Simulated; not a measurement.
Computed with an electronic-structure code, DFT PBE, scalar-relativistic, plane waves, PAW. All cells share a 420 eV cutoff and Γ-centred k meshes spaced at most about 0.3 Å⁻¹ (2π included). No spin polarisation in the final relaxations.

These are static total energies at zero pressure. All come from trial cells, and lower structures may exist. The sheets are periodic along a and b; c holds vacuum.

Question: These unrelaxed guesses for AlP are each relaxed within their symmetry. Order them by the energy at which they end, lowest first.
A.

```cif
data_structure
_symmetry_space_group_name_H-M 'P 1'
_symmetry_Int_Tables_number 1
_cell_length_a 3.5493
_cell_length_b 3.5493
_cell_length_c 16.0000
_cell_angle_alpha 90.000
_cell_angle_beta 90.000
_cell_angle_gamma 120.000
_cell_volume 174.55
loop_
_atom_site_label
_atom_site_type_symbol
_atom_site_fract_x
_atom_site_fract_y
_atom_site_fract_z
_atom_site_occupancy
Al1 Al 0.66667 0.33333 0.54070 1
P1 P 0.33333 0.66667 0.45930 1
```

B.

```cif
data_structure
_symmetry_space_group_name_H-M 'P 1'
_symmetry_Int_Tables_number 1
_cell_length_a 3.8851
_cell_length_b 3.8851
_cell_length_c 18.0000
_cell_angle_alpha 90.000
_cell_angle_beta 90.000
_cell_angle_gamma 120.000
_cell_volume 235.29
loop_
_atom_site_label
_atom_site_type_symbol
_atom_site_fract_x
_atom_site_fract_y
_atom_site_fract_z
_atom_site_occupancy
Al1 Al 0.33333 0.66667 0.54857 1
Al2 Al 0.66667 0.33333 0.45143 1
P1 P 0.33333 0.66667 0.40792 1
P2 P 0.66667 0.33333 0.59208 1
```

Answer: B (ends in p-3m1, 0 meV/atom), A (ends in p-6m2, 0.32 eV/atom).

Cells relaxed within their symmetry can be saddle points; a later kick test found a lower structure for AlP p-6m2.

Some structure types and database cells were kept out of the candidates from the start, so a known form may be missing.

Time and hardware: of two of the runs behind this (PBE cell relaxation; inputs of 2 to 4 atoms), the shorter needed 20 s of wall time and the longer 29 s, on one thread of Intel Xeon Platinum 8488C (Sapphire Rapids). Launch command: `dft run input.yaml --threads 1 --pin off --max-ram 2048MiB --backend cpu --events-out ev --progress --plain --runs-dir out`. The hosts were shared with other jobs. The program was a development build.
